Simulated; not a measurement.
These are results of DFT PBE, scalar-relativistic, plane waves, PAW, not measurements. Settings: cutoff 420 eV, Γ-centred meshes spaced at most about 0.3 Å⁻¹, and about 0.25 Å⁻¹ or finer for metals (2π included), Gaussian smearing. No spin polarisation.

These are static total energies at zero pressure.

Two relaxed structures of Ge3N:

A. Space group R-3m (No. 166), trigonal, a = 5.208 Å, c = 10.162 Å. Around Ge lie 2 N at 2.26 Å and 4 Ge at 2.60 Å; N is surrounded by 6 Ge at 2.26 Å.

B. Space group P6_3/mcm (No. 193), hexagonal, a = 5.137 Å, c = 5.723 Å. Ge has 2 N at 2.25 Å; N has 6 Ge at 2.25 Å and 2 N at 2.86 Å.

Question: Which would you expect to be lower, and how large is the difference?

Answer: B is lower, by 222 meV/atom. A has space group R-3m (No. 166), 19.9 Å³/atom and no gap on its mesh; B has space group P6_3/mcm (No. 193), 16.3 Å³/atom and no gap. Counting Ge atoms around N (those within 1.25 times the shortest such distance or 1.15 times the sum of covalent radii, 1.27 where that leaves under three; the shortest distance is added where it exceeds 1.18 times the sum of covalent radii), A has N 6 from 2.3 Å and B has N 6. A holds Ge–Ge nets (shortest 2.60 Å); in B the shortest Ge–Ge distance is 2.94 Å, near bonding range too. The denser one is the lower, and pressure would at first widen the difference. Even the lower one lies +0.70 eV/atom against the reference forms of the elements (uncorrected), so neither is stable at this level. Both come from invented guesses. The lowest form computed isn't among them: it has space group P-4m2 (No. 115), 17.9 Å³/atom and lies 298 meV/atom below the best shown.

In R-3m an odd number of electrons in the primitive cell allows no gap without spin; a larger cell or a magnetic state could open one. Cells relaxed within their symmetry can be saddle points. Some types were kept out of the candidates beforehand, so the set may lack a known form.
